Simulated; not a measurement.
SnS, 2 atoms in the cell. Symmetry: Cmmm, No. 65, orthorhombic system. Conventional cell: a = 3.709 Å, b = 5.301 Å, c = 5.194 Å, α = 90.00°, β = 90.00°, γ = 90.00°. Around Sn (site symmetry mmm) lie 4 S at 3.19 Å and 4 Sn at 3.23 Å. S (site symmetry mmm) has 4 Sn at 3.19 Å and 4 S at 3.23 Å as nearest neighbours. The cell was built by a generator and needn't be a form met in nature.

| Property | Result |
| --- | --- |
| Program | unnamed code |
| Task | single point |
| Functional | PBE |
| Potentials or basis | built-in PAW |
| Cutoff | 420 eV (not typed: the program's choice for these potentials) |
| k mesh | 9 × 9 × 5 |
| Occupations | gaussian, width 0.03 eV |
| Spin | no spin polarisation |

Potentials or basis: built-in PAW.

The run is started by

```console
$ dft run input.yaml --threads 2 --pin off --max-ram 5632MiB --backend cpu --events-out ev --progress --plain --runs-dir out
```

Hardware: 2 threads of Intel(R) Xeon(R) Platinum 8259CL CPU @ 2.50GHz (Skylake/Cascade Lake), on a shared host.

Question: How long does it take, and how much memory?

Answer: Wall time 2.1 s on 2 threads of Intel(R) Xeon(R) Platinum 8259CL CPU @ 2.50GHz (Skylake/Cascade Lake), with other jobs on the host, peak memory 0.49 GiB. Counts: scf iterations 6, plane waves 1027, k points 75, bands 14.
